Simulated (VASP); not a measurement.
Runs of VASP 6.6.1 on ReSe2. Symmetry: C2/m, No. 12, monoclinic system. The conventional cell has a = 6.573 Å, b = 4.029 Å, c = 4.635 Å, α = 90.00°, β = 90.04°, γ = 90.00°. Re (site symmetry 2/m) is surrounded by 6 Se at 2.45 to 2.72 Å. Se (site symmetry m) is surrounded by 3 Re at 2.45 to 2.72 Å. The cell comes from a database or a generator and needn't be the stable form of this composition.

```csv
spin,fixed moment (μB),gap on the mesh (eV),pressure (GPa),moment (μB),largest force (eV/Å)
"collinear, random start",-,none,-0.8,1.77,1.39
"collinear, ferromagnetic start",-,none,-0.8,1.77,1.39
"collinear, zero start",-,none,(a),0.00,1.54
"collinear, ferromagnetic start",3,-,3.5,3.00,(b)
```

Alike in all rows: task single point; level PBE; potentials or basis VASP PAW PBE potentials, release 64 (Re, Se); cell as given; k mesh 6 × 6 × 4; cutoff (eV) 520; smearing gaussian 0.05 eV.

Fill in the values left out.

(a) -3.7; (b) 1.66.

Caveats: forces of over 1 eV/Å show positions far from the minimum, so gaps and moduli don't describe the material at rest; the moment is held away from its start (some runs); the total moment is fixed, so each spin has its own Fermi level (some runs).

A k mesh can miss the band edges, and the runs leave out spin-orbit coupling on Re, Se.

A gap of «none» marks a metal or a gap under the smearing width.

Time and hardware: 4 timed runs behind this (PBE single point; inputs of 3 atoms) needed 2.8 to 4.6 min of wall time each, on one MPI rank of Intel Xeon Platinum 8259CL (Skylake/Cascade Lake). Launch command: `mpirun -np 1 vasp_std > vasp.out`. The hosts were shared, so the times are rough.
